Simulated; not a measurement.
Level of theory: DFT PBE, scalar-relativistic, plane waves, PAW. All cells share a 420 eV cutoff and Γ-centred k meshes spaced about 0.3 Å⁻¹ or finer (0.25 for metals, 2π included). No spin polarisation.

These are static total energies at zero pressure.

Two forms of GaOs4 were relaxed alike.

A.

```cif
data_structure
_symmetry_space_group_name_H-M 'R-3m:H'
_symmetry_Int_Tables_number 166
_cell_length_a 7.6058
_cell_length_b 7.6058
_cell_length_c 9.4240
_cell_angle_alpha 90.000
_cell_angle_beta 90.000
_cell_angle_gamma 120.000
_cell_volume 472.12
loop_
_atom_site_label
_atom_site_type_symbol
_atom_site_symmetry_multiplicity
_atom_site_Wyckoff_symbol
_atom_site_fract_x
_atom_site_fract_y
_atom_site_fract_z
_atom_site_occupancy
Ga1 Ga 6 c 0.33333 0.66667 0.04845 1
Os1 Os 18 f 0.99480 0.33333 0.33333 1
Os2 Os 6 c 0.33333 0.66667 0.53613 1
```

B.

```cif
data_structure
_symmetry_space_group_name_H-M 'I4/mmm'
_symmetry_Int_Tables_number 139
_cell_length_a 6.6249
_cell_length_b 6.6249
_cell_length_c 4.2915
_cell_angle_alpha 90.000
_cell_angle_beta 90.000
_cell_angle_gamma 90.000
_cell_volume 188.35
loop_
_atom_site_label
_atom_site_type_symbol
_atom_site_symmetry_multiplicity
_atom_site_Wyckoff_symbol
_atom_site_fract_x
_atom_site_fract_y
_atom_site_fract_z
_atom_site_occupancy
Ga1 Ga 2 a 0.00000 0.00000 0.00000 1
Os1 Os 8 h 0.81396 0.81396 0.50000 1
```

Problem. Which is lower in energy, and by how much?

Solution. B is lower, by 44 meV/atom. A has space group R-3m (No. 166), 15.7 Å³/atom and no gap on its mesh; B has space group I4/mmm (No. 139), 18.8 Å³/atom and no gap. Counting all near atoms (those within 1.25 times the shortest distance at each site; a plus sign parts nearer from farther groups; a slash parts the counts of unlike sites), A has Ga 8, Os 7/2+6 and B has Ga 12, Os 4+3. The lower one is the more open, so pressure narrows the difference. Even the lower one lies +0.78 eV/atom against the reference forms of the elements (uncorrected), so neither is stable at this level. In A, Ga has 1 Ga at 2.23 Å, 1 Os at 2.37 Å and 6 Os at 2.60 Å; around Os on a site of symmetry 2 lie 3 Os at 2.50–2.61 Å, 2 Ga at 2.60 Å, 2 Os at 2.78 Å and 4 Os at 3.14–3.19 Å; around Os on a site of symmetry 3m lie 1 Ga at 2.37 Å, 1 Os at 2.46 Å, 6 Os at 2.78 Å and 6 Os at 3.19 Å. In B, around Ga lie 8 Os at 2.76 Å and 4 Os at 2.94 Å; Os is surrounded by 4 Os at 2.46 Å, 2 Ga at 2.76 Å and 1 Ga at 2.94 Å. Both come from trial cells of a structure search, whose lowest cell (Cmmm, 14.6 Å³/atom) lies 0.62 eV/atom below the lower of the two.

Spin–orbit coupling, which can matter for Os, is left out. Trial moments fell under 0.15 μB along the way in R-3m and I4/mmm; another start might hold them. Cells relaxed within their symmetry can be saddle points. Some candidate types were left out of the draw beforehand, so a known form may be missing.

Wall times with 5 to 10 atoms in the input, where recorded: PBE single point (2 runs), 24 to 26 s each; PBE cell relaxation (3 runs), 60 s to 2.3 min each. They ran on one thread of Intel Xeon at 2.7 GHz. Launch command: `dft run input.yaml --threads 1 --pin off --max-ram 2560MiB --backend cpu --events-out ev --progress --plain --runs-dir out`. Each time covers all that its run computed. The hosts were shared with other jobs. The program was a development build.
